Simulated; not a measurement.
This log comes from an electronic-structure code, run on a free-standing honeycomb monolayer of MgS. It starts from the PBE minimum.

The cell given to it:
```xyz
2
Lattice="4.0986 0.0000 0.0000 -2.0493 3.5495 0.0000 0.0000 0.0000 24.6000" Properties=species:S:1:pos:R:3 pbc="T T F"
Mg    0.0000    2.3663    8.2016
S     2.0493    1.1832    8.1984
```
The sheet repeats along a and b alone.

Output, abridged:
```
Pseudopotential: Mg, paw, valence charge 10, recommended cutoff 500 eV (meta_gga)
Pseudopotential: S, paw, valence charge 6, recommended cutoff 500 eV (meta_gga)
Functional definition: r2SCAN
Crystal: 2 atoms, lattice volume = 357.881 Å³
Basis set: ecut = 500 eV, 9095 PW (Γ)
Bands: 12, of which v1, the nominal top of the filled ones, is band 8 counted from 1 (7 counted from 0)
Symmetry: 6 space group operations
Space group: P3m1 (ITA 156)
k-points: 7 of 36 (time reversal used)
preconditioner: auto → none  [insulator: Δε(μ)=4.057 eV  σ=0.020 eV  ℏωp=5.6 eV]
SCF 1 converged in 7 iterations: F = -2834.734618 eV  dr2 = 8.11e-9
relax step 1: F+E_penalty+E_count = -2834.73461776 eV  max|allowed force component| = 4.403e-3 eV/Å  Δτ_max = 0.0000 Å  P = -0.399 N/m  Ω = 357.881 Å³
SCF 2 converged in 5 iterations: F = -2834.736093 eV  dr2 = 1.02e-8
relax step 2: F+E_penalty+E_count = -2834.73609251 eV  max|allowed force component| = 2.341e-3 eV/Å  Δτ_max = 0.0007 Å  P = -0.201 N/m  Ω = 356.002 Å³
SCF 3 converged in 5 iterations: F = -2834.736608 eV  dr2 = 1.10e-8
relax step 3: F+E_penalty+E_count = -2834.73660798 eV  max|allowed force component| = 2.706e-4 eV/Å  Δτ_max = 0.0008 Å  P = +0.005 N/m  Ω = 354.102 Å³
SCF 4 converged in 5 iterations: F = -2834.736529 eV  dr2 = 5.80e-12
relax step 4: F+E_penalty+E_count = -2834.73652893 eV  max|allowed force component| = 3.045e-4 eV/Å  Δτ_max = 0.0000 Å  P = +0.005 N/m  Ω = 354.102 Å³  (SCF on a basis re-selected at this cell)
WARN: The output density's exchange-correlation potential varies sharply where the density is thin. Do not read a vacuum level from v_tot or v_xc, or from such a field of the output density. […]
SCF converged after 5 iterations
Free energy (F): -2834.736529 eV
Fermi energy:    -4.026098 eV
--- Forces (eV/Å), atoms counted from 1 ---
  atom   1  Mg      0.00000      0.00000    -0.00030
  atom   2  S       0.00000      0.00000      0.00031
--- 2D stress c σ (N/m, compression-positive) ---
        0.004668       0.000000       0.000000
        0.000000       0.004668       0.000000
        0.000000       0.000000       0.000000
  P = ½ c Tr σ = 0.0047 N/m
--- Relaxed structure (3 steps of the walk, 3 accepted, 1 SCFs on fresh bases) ---
  F+E_penalty+E_count = -2834.73652893 eV   max|allowed force component| = 3.045e-4 eV/Å
  cell:  # Å, volume = 354.1017 Å³
    - [4.076910, 0.000000, 0.000000]
    - [-2.038455, 3.530708, 0.000000]
    - [0.000000, 0.000000, 24.600000]
  atoms:
    - { symbol: Mg, position: [0.333333, 0.666667, 0.333338] }
    - { symbol: S, position: [0.666667, 0.333333, 0.333328] }
```

Q: Reconstruct the input.

A:
```yaml
crystal:
  # lattice and atoms as above
  periodic: [true, true, false]
kpoints:
  mp_grid: { grid: [6, 6, 1] }
hamiltonian:
  xc: r2scan
scf:
  occupations: { method: fermi_dirac, width: 0.02 }
relax:
  f_tol: 0.005
  cell: {}
```
The relax steps with a changing cell volume need the relax block with cell. A stress in N/m and a mesh with one point along c mark a sheet. Keys that only write grids to files are left aside. This is the file that was run; thresholds and some counts can't be read off the log exactly.

It took 20 s on 1 × NVIDIA H100 80GB HBM3 with 2 threads of AMD EPYC 7R13 Processor (Zen 3), on a shared host, load about 3.4 per core; peak host memory 1.6 GiB.

All values are calculated for a non-magnetic cell, which may be hypothetical.
